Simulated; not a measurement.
A crystal relaxed with r2SCAN in a plane-wave code has space group P6_3mc (No. 186) and a = 4.170 Å, c = 6.845 Å.

```
atom  site       x       y       z
  In    2b  0.3333  0.6667  0.0002
  Xx    2b  0.3333  0.6667  0.3748
```

r2SCAN gives a direct gap of 1.10 eV at Γ. HSE06 gives a direct gap of 1.42 eV at Γ. Meshes: r2SCAN 12×12×4, HSE06 6×6×4.

**Question.** Which element is Xx?
A. Sb
B. Bi
C. N
D. P

**Answer.** D. Xx is P: wurtzite InP. Around In lie 4 P at 2.56 Å; around P lie 4 In at 2.56 Å.

Values at 0 K without nuclear motion; spin polarisation is off, and the phase may be a hypothetical one.

Spin-orbit coupling is left out, which matters wherever the heavy atoms make up the band edges.

The meshes of the hybrids are coarse, so their gaps aren't converged to the digits shown.

Run times: 7 timed runs behind this (inputs of 4 atoms) took 8.2 s to 2.6 min of wall time each (median 21 s), on 2 threads of Arm Neoverse V1. The hosts were shared, and the program was a development build.
